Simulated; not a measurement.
AgF: stable or not

The structure comes from a generated guess, relaxed at this level; another structure or a mixture of phases may lie lower.

Computed with DFT PBE, scalar-relativistic, plane waves, PAW. The final run on the 2-atom cell used 420 eV, a Γ-centred 18×18×16 mesh, 0.10 eV smearing and no spin polarisation.

Space group P-6m2 (No. 187). a = 3.246 Å, b = 3.246 Å, c = 3.332 Å, α = 90.00°, β = 90.00°, γ = 120.00°
| atom | site | symmetry | x | y | z |
| --- | --- | --- | --- | --- | --- |
| Ag | 1a | -6m2 | 0.0000 | 0.0000 | 0.0000 |
| F | 1d | -6m2 | 0.3333 | 0.6667 | 0.5000 |

Energies over the elements count from the elements' standard structures at the same level (F₂ as a molecule), with no fitted energy shifts.

Question: These tests were run: energy against the elements; phonons at Γ. What do they show?

Answer:

```csv
test,result
energy against the elements,−0.92 eV/atom
phonons at Γ,lowest optical mode 126 cm⁻¹
```

It fails none of these tests. Other phases of the system weren't compared here, so this isn't yet thermodynamic stability. Phonons away from Γ weren't computed.

The run for the phonons used an 18×18×16 k mesh and Fermi–Dirac smearing of 0.15 eV.

Wall time of the runs, where recorded: PBE single point (3 runs, 2 atoms), 1.3 to 4.7 s each; PBE cell relaxation (3 runs, 2 atoms), 2.4 to 75 s each; PBE phonon run, 2.5 min. They ran on one thread of Arm Neoverse V2. Each time covers all that its run computed. The hosts were shared, so the times are rough. The program was a development build.
